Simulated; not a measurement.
Screening candidate structures of CrIn2N2

All numbers below come from DFT PBE, scalar-relativistic, plane waves, PAW. Each cell gets a short relaxation within its symmetry: 420 eV, a coarse mesh through Γ, smearing of 0.15 eV, at most 16 steps to 0.08 eV/Å and 0.8 GPa. Magnetic atoms start with parallel moments. Energies are free energies per atom, good to about 0.1 eV/atom between metallic cells, end volumes are rough, and groups of ends are read at 0.1 Å.

The candidates are structure types from databases with the species swapped and random cells on Wyckoff sites, with guessed sizes. Not shown: 4 further candidates, unfinished, in doubt or set aside.

```tsv
#	made from	sites	V start (Å³/atom)
1	random sites (P4/mmm)	Cr 1a; In 2f; N 1b, 1d	16.9
2	random sites (P-6m2)	Cr 1a; In 1d, 1f; N 1c, 1b	20.1
3	Pr2TeO2 cell (I4/mmm)	Cr 2a; In 4e; N 4d	15.7
4	random sites (P4/mmm)	Cr 1b; In 2e; N 1c, 1a	16.5
5	random sites (F-43m)	Cr 4c, 4b; In 16e; N 16e	18.5
6	random sites (P4/mmm)	Cr 1c; In 2e; N 2f	16.9
7	random sites (Pmm2)	Cr 1d; In 2g; N 2h	18.6
8	random sites (Fd-3m)	Cr 8b; In 16c; N 16d	16.1
9	Yb2InGe2 cell (P4/mbm)	Cr 2a; In 4g; N 4h	16.7
10	LuSi2Os2 cell (I4/mmm)	Cr 2a; In 4d; N 4e	16.2
11	random sites (P6/mmm)	Cr 1b; In 2c; N 2e	18.5
12	Li2MnO2 cell (P-3m1)	Cr 1a; In 2d; N 2d	14.2
13	Y2Co2I cell (P6_3/mmc)	Cr 2c; In 4e; N 4f	17.1
14	random sites (C2/m)	Cr 2a; In 4f; N 4g	18.4
15	Ca2NiN2 cell (I4/mmm)	Cr 2a; In 4e; N 4e	16.4
16	random sites (P-6m2)	Cr 1b; In 1d, 1c; N 2g	18.3
```

Question: Rank the ends, and say which starts fall together.

Answer: The lowest end has space group Fd-3m (No. 227) and 15.7 Å³/atom; only candidate 8 reaches it. The lowest start before relaxing, candidate 8, is that one. 1 other end lies within 0.1 eV/atom of it, so the top isn't resolved yet.

```tsv
#	E start (eV/atom)	E end (eV/atom)	end group	V end (Å³/atom)	finished	same end as
8	0.01	0.00	Fd-3m	15.7	yes	-
12	0.96	0.05	P-3m1	14.0	stopped early	-
7	0.78	0.26	Pmm2	18.0	yes	-
15	0.40	0.28	I4/mmm	14.1	yes	-
14	0.86	0.33	Cmmm	18.2	stopped early	-
6	0.84	0.43	P4/mmm	15.7	yes	-
10	1.19	0.43	I4/mmm	17.9	yes	-
16	0.62	0.46	P-6m2	23.2	yes	-
11	2.03	0.53	P6/mmm	20.2	stopped early	-
5	0.71	0.61	F-43m	20.9	yes	-
2	2.10	0.74	P-6m2	16.9	stopped early	-
13	1.36	0.78	P6_3/mmc	18.3	yes	-
3	1.08	0.79	I4/mmm	16.1	yes	-
4	1.35	0.90	P4/mmm	19.3	yes	-
1	1.99	0.94	P4/mmm	19.1	yes	4
9	1.86	1.21	P4/mbm	15.1	yes	-
```

Energies count from the lowest end; groups are read at 0.1 Å. Cells stopped early, at the step cap or the time limit, are upper bounds. Ends are matched loosely, so a merged end can be a slightly distorted copy, and ends listed apart can be strained forms of one structure.

Other magnetic orders may lie lower. The runs shown took about 34 CPU minutes on Intel(R) Xeon(R) Processor @ 2.50GHz (Skylake/Cascade Lake), a shared host. Some structure types and database cells were kept out of the candidates from the start, so a known form may be missing.
